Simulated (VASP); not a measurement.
**MgSe: density of states with PBE**

MgSe:

```
Mg Se
1.0
     0.00000    2.99617    2.99617
     2.99617    0.00000    2.99617
     2.99617    2.99617    0.00000
Mg Se
1 1
Cartesian
  0.0000 0.0000 0.0000
  1.4981 1.4981 1.4981
```

The cell was built by a generator and needn't be a form met in nature.

| Property | Result |
| --- | --- |
| Program | VASP 6.6.1 |
| Task | density of states |
| Functional | PBE |
| Potentials or basis | VASP PAW PBE potentials, release 64 (Mg, Se) |
| Cutoff | 520 eV |
| k mesh | 7 × 7 × 7 |
| Occupations | gaussian, width 0.03 eV |
| Spin | no spin polarisation |
| k mesh for the DOS | 11 × 11 × 11 |
| Occupations for the DOS | tetrahedron |
| Further INCAR settings | ALGO = Normal; EDIFF = 1e-07; NBANDS = 11 |

```
Valence electrons inside the program's atomic spheres : Mg 0.33; Se 3.93
```

Levels at points of the mesh, in eV from the valence-band top:
| k point | band 1 | band 2 | band 3 | band 4 | band 5 | band 6 | band 7 | band 8 | band 9 |
| --- | --- | --- | --- | --- | --- | --- | --- | --- | --- |
| (0.00, 0.00, 0.00) | -11.53 | 0.00 | 0.00 | 0.00 | 2.54 | 7.06 | 7.06 | 7.06 | 10.23 |

States per cell in windows of 1 eV (zero at the valence-band top; states under -8 eV left out):
```tsv
from (eV)	total	Se2_p	Mg1_s	Mg1_p	Se2_d	Se2_s	Mg1_d
-8.0	0.00	0.00	0.00	0.00	0.00	0.00	0.00
-7.0	0.00	0.00	0.00	0.00	0.00	0.00	0.00
-6.0	0.00	0.00	0.00	0.00	0.00	0.00	0.00
-5.0	0.00	0.00	0.00	0.00	0.00	0.00	0.00
-4.0	0.03	0.01	0.00	0.00	0.00	0.00	0.00
-3.0	1.73	0.56	0.12	0.01	0.00	0.02	0.00
-2.0	1.65	0.67	0.02	0.04	0.00	0.01	0.01
-1.0	2.59	1.25	0.01	0.06	0.00	0.00	0.02
0.0	0.00	0.00	0.00	0.00	0.00	0.00	0.00
1.0	0.00	0.00	0.00	0.00	0.00	0.00	0.00
2.0	0.01	0.00	0.00	0.00	0.00	0.00	0.00
3.0	0.16	0.01	0.01	0.01	0.00	0.01	0.00
4.0	1.29	0.09	0.08	0.05	0.04	0.08	0.01
5.0	0.99	0.08	0.10	0.02	0.05	0.02	0.01
6.0	1.57	0.16	0.11	0.07	0.09	0.02	0.02
7.0	2.20	0.18	0.05	0.17	0.17	0.02	0.03
```

It took 16 s on 1 thread of AMD EPYC 9R45 96-Core Processor (Zen 5), with other jobs on the host, peak memory 0.16 GiB.
